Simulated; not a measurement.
## 6-layer blue phosphorene (AA') in a perpendicular field

Aim: how the 6-layer blue phosphorene (AA') screens a field along its normal, and what the field does to its bands. A positive field points along +c.

Program: an electronic-structure code. Level of theory: plane-wave DFT, PBE-D3(BJ), built-in PAW. Results are calculated unless marked as measured.

Report form: the programs' logs are mostly left out.

## Step 1: The structure

The cell holds 12 atoms: 12 P. Cell: a = 3.280 Å, b = 3.280 Å, c = 77.840 Å, α = 90.0°, β = 90.0°, γ = 120.0°. Regions: layer 1: blue phosphorene, 2 atoms (2 P); layer 2: blue phosphorene, 2 atoms (2 P); layer 3: blue phosphorene, 2 atoms (2 P); layer 4: blue phosphorene, 2 atoms (2 P); layer 5: blue phosphorene, 2 atoms (2 P); layer 6: blue phosphorene, 2 atoms (2 P). Vacuum lies along c.

## Step 2: Relaxation

The starting cell is a guess, so the in-plane lattice and the atoms are relaxed first, with the slab cut off from its images along the normal.

The input, input.yaml:

```yaml
crystal:
  lattice:
    - [3.28, 0.0, 0.0]
    - [-1.64, 2.8405633244, 0.0]
    - [0.0, 0.0, 77.8399999985]
  atoms:
    - { symbol: P, position: [0.6666666667, 0.3333333333, 0.3494347379] }
    - { symbol: P, position: [0.3333333333, 0.6666666667, 0.365364851] }
    - { symbol: P, position: [0.3333333333, 0.6666666667, 0.4064748201] }
    - { symbol: P, position: [0.6666666667, 0.3333333333, 0.4224049332] }
    - { symbol: P, position: [0.6666666667, 0.3333333333, 0.4635149024] }
    - { symbol: P, position: [0.3333333333, 0.6666666667, 0.4794450154] }
    - { symbol: P, position: [0.3333333333, 0.6666666667, 0.5205549846] }
    - { symbol: P, position: [0.6666666667, 0.3333333333, 0.5364850976] }
    - { symbol: P, position: [0.6666666667, 0.3333333333, 0.5775950668] }
    - { symbol: P, position: [0.3333333333, 0.6666666667, 0.5935251799] }
    - { symbol: P, position: [0.3333333333, 0.6666666667, 0.634635149] }
    - { symbol: P, position: [0.6666666667, 0.3333333333, 0.6505652621] }
  periodic: [true, true, false]
kpoints:
  mp_grid: { grid: [12, 12, 1] }
hamiltonian:
  xc: pbe
  dispersion: d3bj
scf:
  occupations: { method: fermi_dirac, width: 0.05 }
  convergence: { dr2_threshold: 1.0e-09 }
relax:
  f_tol: 0.004
  max_steps: 90
  cell: {}
output:
  write_potential: true
  write_density: true
  volumetric_format: npy
```

Launch:

```bash
dft run input.yaml --threads 4 --pin off --max-ram 8192MiB --backend cpu --events-out ev --progress --plain --runs-dir out
```

It took 4.8 min on 4 threads of Arm Neoverse V1, shared host; peak memory 1.3 GiB; 19 min of CPU time.

Relaxation path:

```
step  energy less that of the first step (eV)  largest force component (eV/Å)  volume (Å³)
   1                                   0.0000                          0.4265       725.24
   2                                  -0.1168                          0.1603       725.54
   3                                  -0.2128                          0.1368       722.06
   4                                  -0.3154                          0.1090       717.68
   5                                  -0.4090                          0.1728       712.83
   6                                  -0.4696                          0.1914       709.06
   7                                  -0.5095                          0.1500       706.64
   8                                  -0.5259                          0.2071       716.64
   9                                  -0.5507                          0.0243       710.76
  10                                  -0.5603                          0.0256       710.94
  11                                  -0.5612                          0.0322       710.46
  12                                  -0.5614                          0.0094       711.12
  13                                  -0.5618                          0.0065       711.24
  14                                  -0.5619                          0.0042       710.93
  15                                  -0.5619                          0.0005       711.00
 16*                                  -0.5614                          0.0005       711.00
```

Relaxation steps marked * repeat the geometry before them on a plane-wave basis chosen anew for their cell, so energy and pressure can jump there.

Forces are held to the 12 operations that the run works with; a distortion that breaks them can't arise in this run.

```
cell as run  before  after  change
      a (Å)   3.280  3.248  -1.0 %
      b (Å)   3.280  3.248  -1.0 %
```

The atoms that moved most (Å, along periodic axes as changes of fractional coordinates times the final cell, across vacuum about the mean position):

```
atom     dx     dy      dz  length
 P12  0.000  0.000   1.780   1.780
  P1  0.000  0.000  -1.780   1.780
 P11  0.000  0.000   1.773   1.773
  P2  0.000  0.000  -1.773   1.773
  P3  0.000  0.000  -1.062   1.062
 P10  0.000  0.000   1.062   1.062
  P4  0.000  0.000  -1.056   1.056
  P9  0.000  0.000   1.056   1.056
```

The lattice constant a goes from 3.280 to 3.248 Å.

## Step 3: Atoms held, field 0, start network

A sawtooth potential applies the field, turning back in the middle of the vacuum. With the dipole correction the typed value is the field outside the slab. The induced dipole is small, so the SCF threshold is tight.

The cell differs from the one that the last finished run ended in (c 77.840 → 45.000 Å).

The input, input.yaml:

```yaml
crystal:
  lattice:
    - [3.2476423701, 0.0, 0.0]
    - [-1.6238211851, 2.8125407949, 0.0]
    - [0.0, 0.0, 44.9995784633]
  atoms:
    - { symbol: P, position: [0.6666666667, 0.3333333333, 0.2000018735] }
    - { symbol: P, position: [0.3333333333, 0.6666666667, 0.2277113987] }
    - { symbol: P, position: [0.3333333333, 0.6666666667, 0.3146113938] }
    - { symbol: P, position: [0.6666666667, 0.3333333333, 0.3423168064] }
    - { symbol: P, position: [0.6666666667, 0.3333333333, 0.4289788656] }
    - { symbol: P, position: [0.3333333333, 0.6666666667, 0.4566840396] }
    - { symbol: P, position: [0.3333333333, 0.6666666667, 0.5433159604] }
    - { symbol: P, position: [0.6666666667, 0.3333333333, 0.5710211344] }
    - { symbol: P, position: [0.6666666667, 0.3333333333, 0.6576831936] }
    - { symbol: P, position: [0.3333333333, 0.6666666667, 0.6853886062] }
    - { symbol: P, position: [0.3333333333, 0.6666666667, 0.7722886013] }
    - { symbol: P, position: [0.6666666667, 0.3333333333, 0.7999981265] }
kpoints:
  mp_grid: { grid: [18, 18, 1] }
  band_path:
    path: [[0, 0, 0], [0.5, 0, 0], [0.33333333, 0.33333333, 0], [0, 0, 0]]
    npoints: 16
hamiltonian:
  xc: pbe
  dispersion: d3bj
scf:
  occupations: { method: fermi_dirac, width: 0.02585 }
  convergence: { dr2_threshold: 1.0e-10 }
efield:
  axis: 3
  dipole_correction: true
  ramp_position: 0.97
  ramp_width: 0.06
  amplitude: 0
output:
  dos: { projected: true, e_range: [-6, 5] }
  write_potential: true
  write_density: true
  volumetric_format: npy
  elf: true
```

Wall time 36 s (4 threads); peak memory 1.2 GiB; 2.4 min of CPU time.

This step gave:

```yaml
gap_on_the_k_mesh: 1.061 eV
dipole_along_the_normal: 5.16e-7 e·Å
gap_along_the_path: 1.033 eV
smallest_direct_gap_along_the_path: 1.462 eV
ionisation_energy_upper_face: 5.542 eV
electron_affinity_upper_face: 4.509 eV
gap_the_smaller_of_path_and_mesh: 1.033 eV
```

Running mean over a fixed 2.7 Å (it still follows the layers) of the planar mean; the ramp of the sawtooth is left out. Electron's electrostatic potential energy less the Fermi level against z:

z (Å), electron's electrostatic potential energy less the Fermi level (eV) and a bar from the least value:
```
        4       5.01 ##############################
        5       5.00 ##############################
        6       4.95 ##############################
        7       4.04 ############################
        8      -1.57 #################
        9      -7.63 ####
       10      -8.98 ##
       11      -3.09 ##############
       12       2.44 #########################
       13      -0.71 ##################
       14      -6.66 ######
       15      -9.55 #
       16      -3.97 ############
       17       1.84 ########################
       18       0.20 ####################
       19      -5.72 ########
       20      -9.84 
       21      -4.82 ##########
       22       1.06 ######################
       23       1.06 ######################
       24      -4.82 ##########
       25      -9.84 
       26      -5.71 ########
       27       0.20 ####################
       28       1.83 ########################
       29      -3.97 ############
       30      -9.55 #
       31      -6.66 ######
       32      -0.71 ##################
       33       2.44 #########################
       34      -3.09 ##############
       35      -8.98 ##
       36      -7.63 ####
       37      -1.57 #################
       38       4.04 ############################
       39       4.95 ##############################
       40       5.00 ##############################
       41       5.01 ##############################
```

The density of states has structure finer than the step of the table below, so its rows give means over 0.2 eV, whole bins alone (the curve runs from -6 to 2.49 eV). Peaks (eV: height): -5.17: 14.8, -2.25: 10.5, -1.86: 13.0, -1.67: 11.5, -1.62: 13.0, 1.88: 10.5, 2.13: 10.3.

The density of states by energy, zero at the Fermi level of the run, which the smearing sets inside the gap; means over each step:

```
energy (eV)  density of states (states/eV a cell)
       -5.8                                  1.95
       -5.6                                  2.62
       -5.4                                  6.73
       -5.2                                  11.8
       -5.0                                  9.95
       -4.8                                  6.43
       -4.6                                  6.24
       -4.4                                  6.16
       -4.2                                  6.08
       -4.0                                  7.35
       -3.8                                  7.88
       -3.6                                  8.61
       -3.4                                  7.46
       -3.2                                  4.70
       -3.0                                  3.48
       -2.8                                  5.30
       -2.6                                  6.70
       -2.4                                  8.31
       -2.2                                  9.05
       -2.0                                  9.58
       -1.8                                  9.47
       -1.6                                  8.44
       -1.4                                  6.74
       -1.2                                  4.88
       -1.0                                  3.21
       -0.8                                  3.27
       -0.6                                  2.53
       -0.4                                     0
       -0.2                                     0
        0.0                                     0
        0.2                                     0
        0.4                                6.4e-5
        0.6                                 0.753
        0.8                                  3.07
        1.0                                  5.60
        1.2                                  6.97
        1.4                                  7.74
        1.6                                  7.57
        1.8                                  8.06
        2.0                                  8.68
        2.2                                  7.91
```

Projected DOS per atom over height of the atomic layer and energy from the Fermi level. Layers: P P P P P P P P P P P P from below.

Ten even steps from '_' (0.00 states/eV) to '@' (0.88 states/eV), each cell a mean:
```
****++************++****
####****************####
************************
++++++++++++++++++++++++
........................
________________________
________________________
________........________
::::====::::::::====::::
++++----========----++++
%%%%****************%%%%
%%##@@@@@@@@@@@@@@@@##%%
########################
====++++++++++++++++====
------------------------
########################
########################
++++++++++++++++++++++++
++++++++++++++++++++++++
@@@@@@@@@@@@@@@@@@@@@@@@
==++****************++==
........................
```
Columns: height of the atomic layer (Å) from 9 to 36.0 (not evenly spaced); rows upwards: energy from the Fermi level (eV) from -5.96 to 2.41.

Electronic bands along the path, in eV, zero at the Fermi level of the run, which the smearing sets inside the gap:

```
  point  band 27  band 28  band 29  band 30  band 31  band 32  band 33  band 34
      Γ    -1.18    -1.18    -1.05    -0.72     2.80     2.80     2.82     2.82
halfway    -1.42    -1.10    -0.81    -0.60     0.99     1.03     1.10     1.18
      M    -2.66    -2.52    -2.39    -2.30     0.75     0.79     0.85     0.90
halfway    -2.57    -2.44    -2.32    -2.24     1.38     1.50     1.66     1.84
      K    -2.72    -2.70    -2.68    -2.67     0.63     0.71     0.84     0.97
halfway    -1.35    -1.06    -0.81    -0.62     2.06     2.15     2.29     2.45
      Γ    -1.18    -1.18    -1.05    -0.72     2.80     2.80     2.82     2.82
```

Valence density in the ca plane at fractional y = 0.333, with atoms of P within 0.2 Å of it. It is the smooth field of the valence electrons, not physical close to the nuclei.

Ten even steps from '0' (0.00 e/Å³) to '9' (0.74 e/Å³), each cell a mean:
```
68875200002478874310000001235787631000000000
78579410013875774210000000136865962000000000
75149520014951474100000000126722973000000000
78678410013886874210000000136876952000000000
67764200001467765321000001245777521000000000
54321000000123455431000012355543210000000000
54211000000012345531000012455432100000000000
55431100000124555421000012355543210000000000
```
Columns run along c (16.0 Å, from fractional 0.56 to 0.91 of the cell), rows up along a (3.2 Å). Atoms in or near the plane, at fractional coordinates: P at (0.57, 0.67), P at (0.66, 0.67), P at (0.80, 0.67).

Electrostatic potential energy in the ca plane at fractional y = 0.333, with atoms of P within 0.2 Å of it. With pseudopotentials it is smooth inside the atoms' cores, unlike the true potential.

Ten even steps from '0' (-62 eV) to '9' (7 eV), each cell a mean:
```
87568999999865688999999999998766799999999999
72015899999620268999999999998410389999999999
61003899998500058999999999997200179999999999
73125899999621268999999999998411489999999999
87678999999876788999999999988766899999999999
88899999999999888899999999888889999999999999
88999999999999987889999999878899999999999999
88899999999998888899999999888889999999999999
```
Columns run along c (16.0 Å, from fractional 0.56 to 0.91 of the cell; values clipped at the 3rd and 97th percentile), rows up along a (3.2 Å). Atoms in or near the plane, at fractional coordinates: P at (0.57, 0.67), P at (0.66, 0.67), P at (0.80, 0.67).

ELF in the ca plane at fractional y = 0.333, with atoms of P within 0.2 Å of it. It is the smooth field of the valence electrons, not physical close to the nuclei.

Ten even steps from '0' (0.00) to '9' (0.97), each cell a mean:
```
77788851048887776432100023456777898641000000
64249981169952464210000000135522899974100000
51029982179930144100000000125300799985200000
65359971169963465210000001236633899863100000
77778851047887776543100023457777887631000000
66543310012345666676400257766654432100000000
54311000000112456777510268766532100000000000
66554310013455666676300256666655443100000000
```
Columns run along c (16.0 Å, from fractional 0.56 to 0.91 of the cell), rows up along a (3.2 Å). Atoms in or near the plane, at fractional coordinates: P at (0.57, 0.67), P at (0.66, 0.67), P at (0.80, 0.67).

The gap is 1.03 eV, with the valence edge 5.54 eV and the conduction edge 4.51 eV under the upper vacuum level.

## Step 4: Single point, field 0.1 V/Å

Changes to input.yaml since step 3:

```diff
@@ -34,5 +34,4 @@
   ramp_width: 0.06
-  amplitude: 0
+  amplitude: 0.1
 output:
-  dos: { projected: true, e_range: [-6, 5] }
   write_potential: true
@@ -40,2 +39 @@
   volumetric_format: npy
-  elf: true
```

Run time: 38 s. Hardware: 4 threads; peak memory 1.1 GiB; 2.5 min of CPU time.

The dipole is 0.115 e·Å, and the gap 0.754 eV.

## Step 5: Atoms held, field -0.1 V/Å

Changes to input.yaml since step 4:

```diff
@@ -34,3 +34,3 @@
   ramp_width: 0.06
-  amplitude: 0.1
+  amplitude: -0.1
 output:
```

It took 38 s on 4 threads; peak memory 1.1 GiB; 2.5 min of CPU time.

The dipole is -0.115 e·Å, and the gap 0.754 eV.

(Part 1 of 2 ends here.)

[Logs are printed without paths, hosts, clocks, repeated set-up lines and the standing remarks that a program may print on its own settings, such as how far it seeks lower states.]

[Hosts, paths, dates, database ids (printed as entryN), source tags and the programs' standing remarks are cut or masked in the printed files.]

[Maps of the electrostatic potential energy from the program leave out the sawtooth potential of an applied field or a dipole correction, so their vacuum need not be flat; planar profiles and work functions include it.]
